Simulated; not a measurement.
Method: DFT PBE, scalar-relativistic, plane waves, PAW. All cells share a 420 eV cutoff and Γ-centred k meshes spaced at most about 0.3 Å⁻¹ (2π included). No spin polarisation.

Temperature and zero-point effects are left out.

Two forms of ZrPb2O4 were relaxed alike.

A.

```cif
data_structure
_symmetry_space_group_name_H-M 'Pbam'
_symmetry_Int_Tables_number 55
_cell_length_a 7.0577
_cell_length_b 10.1227
_cell_length_c 3.3566
_cell_angle_alpha 90.000
_cell_angle_beta 90.000
_cell_angle_gamma 90.000
_cell_volume 239.81
loop_
_atom_site_label
_atom_site_type_symbol
_atom_site_symmetry_multiplicity
_atom_site_Wyckoff_symbol
_atom_site_fract_x
_atom_site_fract_y
_atom_site_fract_z
_atom_site_occupancy
Zr1 Zr 2 a 0.50000 0.50000 0.00000 1
Pb1 Pb 4 h 0.04100 0.68726 0.50000 1
O1 O 4 g 0.65273 0.68082 0.00000 1
O2 O 4 h 0.34528 0.57724 0.50000 1
```

B.

```cif
data_structure
_symmetry_space_group_name_H-M 'R-3m:H'
_symmetry_Int_Tables_number 166
_cell_length_a 3.8320
_cell_length_b 3.8320
_cell_length_c 29.5220
_cell_angle_alpha 90.000
_cell_angle_beta 90.000
_cell_angle_gamma 120.000
_cell_volume 375.42
loop_
_atom_site_label
_atom_site_type_symbol
_atom_site_symmetry_multiplicity
_atom_site_Wyckoff_symbol
_atom_site_fract_x
_atom_site_fract_y
_atom_site_fract_z
_atom_site_occupancy
Zr1 Zr 3 a 0.00000 0.00000 0.00000 1
Pb1 Pb 6 c 0.00000 0.00000 0.23463 1
O1 O 6 c 0.00000 0.00000 0.07412 1
O2 O 6 c 0.00000 0.00000 0.31163 1
```

Problem. Which would you expect to be lower, and how large is the difference?

Solution. A is lower, by 72 meV/atom. A has space group Pbam (No. 55), 17.1 Å³/atom and a gap of 1.62 eV on its mesh; B has space group R-3m (No. 166), 17.9 Å³/atom and a gap of 2.03 eV. Counting O atoms around Pb and Zr (those within 1.25 times the shortest such distance or 1.15 times the sum of covalent radii, 1.27 where that leaves under three; a plus sign parts nearer from farther groups), A has Zr 6, Pb 3+1 and B has Zr 8, Pb 4. In A, around Zr lie 6 O at 2.12–2.15 Å; Pb is surrounded by 3 O at 2.29–2.42 Å and 1 O at 2.76 Å; O on its first site is surrounded by 1 Zr at 2.12 Å and 2 Pb at 2.29 Å; 1 more site not described. In B, around Zr lie 8 O at 2.19–2.30 Å; Pb has 4 O at 2.27–2.33 Å; around O on its first site lie 1 Zr at 2.19 Å, 3 Pb at 2.33 Å and 3 O at 2.70 Å; 1 more site not described. Both come from invented guesses.

Weakly bound directions are ill-defined at this level, which has no dispersion term (R-3m), and this can change margins and order among such cells. These runs have no spin–orbit coupling, which can matter for Pb. Kohn–Sham gaps at this level usually fall short of measured ones. The missing spin–orbit coupling can work the other way here. Cells relaxed within their symmetry can be saddle points.
